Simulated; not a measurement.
# YSe (rocksalt): other levels of theory at one geometry

The task here is to estimate one member of a computed series from the others.

Program: an electronic-structure code. Level of theory: DFT at several levels, plane waves, PAW. These are calculated values, not measurements.

1 further run of the same task is left out (it didn't finish).

### The starting structure

Symmetry: Fm-3m, No. 225, cubic system. The conventional cell has a = 5.770 Å, b = 5.770 Å, c = 5.770 Å, α = 90.00°, β = 90.00°, γ = 90.00°. Around Y (site symmetry m-3m) lie 6 Se at 2.88 Å. Se (site symmetry m-3m) has 6 Y at 2.88 Å as nearest neighbours.

Structure file:

```xyz
2
Lattice="0.0000 2.8849 2.8849 2.8849 0.0000 2.8849 2.8849 2.8849 0.0000" Properties=species:S:1:pos:R:3 pbc="T T T"
Y     2.8849    2.8849    2.8849
Se    0.0000    0.0000    0.0000
```

An earlier run at PBE left this cell at 24.010 Å³/atom and 0.00 GPa (10×10×10 mesh), no gap.

Levels to run: PBE+SOC; r²SCAN; PBEsol; LDA. Hardware: 2 threads of Intel Xeon at 2.70GHz, shared host.

The first run:

Contents of input.yaml:

```yaml
crystal:
  lattice:
    - [0.0, 2.8849177725, 2.8849177725]
    - [2.8849177725, 0.0, 2.8849177725]
    - [2.8849177725, 2.8849177725, 0.0]
  atoms:
    - { symbol: "Y", position: [0.5, 0.5, 0.5] }
    - { symbol: Se, position: [0.0, 0.0, 0.0] }
basis:
  ecutwfc: 420
  ecutrho_ratio: 4
kpoints:
  mp_grid: { grid: [10, 10, 10] }
hamiltonian:
  xc: pbe
scf:
  occupations: { method: gaussian, width: 0.05 }
output:
  forces: true
  stress: true
  eigenvalues: true
  populations: true
  dos: { projected: true, de: 0.02 }
  write_density: true
  write_potential: true
  elf: true
  volumetric_format: npy
magnetization:
  noncollinear: true
  spin_orbit: true
```

Run with:

```sh
$ dft run input.yaml --threads 2 --pin off --max-ram 2662MiB --backend cpu --events-out ev --progress --plain --runs-dir out
```

Among the steps run: PBE+SOC; r²SCAN; PBEsol; LDA.

One table of the session follows, with a row left open; its other results are not shown here.

| level | pressure (GPa) |
| --- | --- |
| PBE | 0.0 |
| LDA | ? |
| PBEsol | -3.3 |
| PBE+SOC | 0.0 |
| r²SCAN | -0.4 |

Q: Estimate the row for LDA from the others.

As computed: pressure (GPa): -5.4. In the column «pressure (GPa)» it is the lowest.

The pressure runs from -5.4 GPa (LDA) to 0.0 GPa (PBE+SOC); a negative pressure means that level wants a smaller cell, a positive one a larger cell. Total energies of different levels have different zeros and can't be compared.

Wall times with 2 atoms in the input: PBEsol single point, 2.4 s; LDA single point, 2.4 s; r2SCAN single point, 5.1 s; PBE single point with spin-orbit coupling, 13 s; PBE single point, 14 s. They ran on 2 threads of Intel Xeon at 2.7 GHz. Each time covers all that its run computed. The machines were shared with other jobs. The program was a development build.
